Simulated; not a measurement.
**S-33 NMR of the central transition in SnS under strain**

Cell: an entry of the Crystallography Open Database (COD), relaxed with PBE at fixed cell and then changed (z compressed by 3 %, ions relaxed).

```xyz
8
Lattice="11.3200 0.0000 0.0000 0.0000 4.0500 0.0000 0.0000 0.0000 4.1147" Properties=species:S:1:pos:R:3 pbc="T T T"
Sn    1.3626    1.0125    0.3718
Sn    4.2974    3.0375    2.4292
Sn    7.0226    1.0125    1.6855
Sn    9.9574    3.0375    3.7429
S     9.6391    1.0125    1.9649
S     7.3409    3.0375    4.0223
S     3.9791    1.0125    0.0925
S     1.6809    3.0375    2.1499
```

Atoms are numbered from 1 in the order listed; like atoms form one site, named after its first atom.

The numbers come from a DFT calculation (PBE, plane waves and PAW, scalar-relativistic, 420 eV cutoff, Γ-centred 4×11×10 k-points, Fermi–Dirac smearing 0.02 eV).

S-33 has I = 3/2 and Q = -69.40 mb (Pyykkö 2018); at 28.2 T its Larmor frequency is ν₀ = 92.3 MHz. Only the quadrupole interaction is simulated: positions count from each site's isotropic chemical shift, and J coupling is left out, as are shift anisotropy and dipolar coupling, which fast spinning averages.

Simulated pattern of one S site (fast magic-angle spinning, Gaussian broadening 0.4 kHz):

```json
{"offset (kHz)": "-10.61", "height": "0"}
{"offset (kHz)": "-10.17", "height": "4"}
{"offset (kHz)": "-9.73", "height": "7"}
{"offset (kHz)": "-9.30", "height": "7"}
{"offset (kHz)": "-8.86", "height": "7"}
{"offset (kHz)": "-8.43", "height": "7"}
{"offset (kHz)": "-7.99", "height": "8"}
{"offset (kHz)": "-7.56", "height": "8"}
{"offset (kHz)": "-7.12", "height": "10"}
{"offset (kHz)": "-6.68", "height": "39"}
{"offset (kHz)": "-6.25", "height": "77"}
{"offset (kHz)": "-5.81", "height": "75"}
{"offset (kHz)": "-5.38", "height": "57"}
{"offset (kHz)": "-4.94", "height": "51"}
{"offset (kHz)": "-4.51", "height": "48"}
{"offset (kHz)": "-4.07", "height": "48"}
{"offset (kHz)": "-3.63", "height": "49"}
{"offset (kHz)": "-3.20", "height": "52"}
{"offset (kHz)": "-2.76", "height": "59"}
{"offset (kHz)": "-2.33", "height": "74"}
{"offset (kHz)": "-1.89", "height": "100"}
{"offset (kHz)": "-1.46", "height": "76"}
{"offset (kHz)": "-1.02", "height": "25"}
{"offset (kHz)": "-0.58", "height": "0"}
```

(1) Which |C_Q| and η does the pattern imply?

Answers

(1) The pattern spans 9.13 kHz before broadening and its centre of gravity is at -4.10 kHz, which fixes P_Q; the places of the horns and steps fix η. That gives P_Q = 3.89 MHz, |C_Q| = 3.88 MHz and η = 0.14. The sign of C_Q can't be read from the pattern.

Without spin–orbit coupling (the program notes it for Sn) the gradients can shift by some per cent, and by up to a factor of two, as the program warns.

The relaxation (5 steps) took 4.2 min of wall time (4 min of CPU time) and 1.1 GiB at its peak, on 1 thread of Intel Xeon Platinum 8488C (Sapphire Rapids) (x86_64; 16 cores open to the job, memory cap 3.0 GiB, no GPU), a shared host with a load of 0.6 a core.
